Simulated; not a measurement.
CoN (zincblende structure)

Method: PBEsol, scalar-relativistic; collinear spin; PAW, 420 eV, Γ-centred 12×12×12 mesh, 0.05 eV Gaussian smearing; PAW files: the program's generated set soft_2.

```
Co N
1.0
     0.00000    2.09862    2.09862
     2.09862    0.00000    2.09862
     2.09862    2.09862    0.00000
Co N
1 1
Direct
  0.00000 0.00000 0.00000
  0.25000 0.25000 0.25000
```

The cell came from substitution into a structure type; whether the compound takes it is for experiment to say.

Magnetic state: non-magnetic, site spin moments none.

Path: Γ–X–U | K–Γ–L–W–X, with Γ = (0.000, 0.000, 0.000), X = (-0.500, -0.500, 0.000), U = (-0.375, -0.375, 0.250), K = (-0.375, 0.000, 0.375), L = (0.000, 0.000, 0.500), W = (-0.500, -0.250, 0.250) in reciprocal vectors of the calculation's cell.

Problem. Is it a metal or an insulator, and if it has a gap, where are the band edges on this path?

Solution. A metal: bands cross the Fermi level.

Bands as a text map, energy in eV from the Fermi level (dashes), each leg drawn with the same width, + spin up, o spin down, # both:
```
  5.57 |                                                
  5.14 |  #                       #                     
  4.71 |                     #                          
  4.29 | #                       #                      
  3.86 |#                     ###                       
  3.43 |#                     ###                       
  3.00 | #                  ### ###                     
  2.57 |  #                # #   # #                    
  2.14 |   #              # #       ##                  
  1.71 |                    #     #   ####              
  1.29 |    #            # #             ###            
  0.86 |                #  #       #      # #####       
  0.43 |     #       ###  #                #     ###    
  0.00 |------#--#########----------#-------#-------##--
 -0.43 |      #####      ##                  ###########
 -0.86 |        ###   ###            #              ### 
 -1.29 |       ##  ###                ##############  ##
 -1.71 |  #####  ######## ##         ########      ###  
 -2.14 |###              ############     ## ######     
 -2.57 |   ##                               #           
 -3.00 |     ############                    ###########
 -3.43 |                                                
 -3.86 |                                                
 -4.29 |                                                
 -4.71 |      ########                       ###########
 -5.14 |     #       #####                 ##     ##    
 -5.57 |   ##           # ##        #######  #####      
 -6.00 |###              ###########      ###           
        Γ      X      UK       Γ       L       W       X
```

The starting moments died out; a magnetic state reached from other starts isn't excluded.

Timing: the run behind this (2 atoms in its input, 2 SCF iterations) took 10 s of wall time on 4 threads (processor not recorded). The program was a development build.
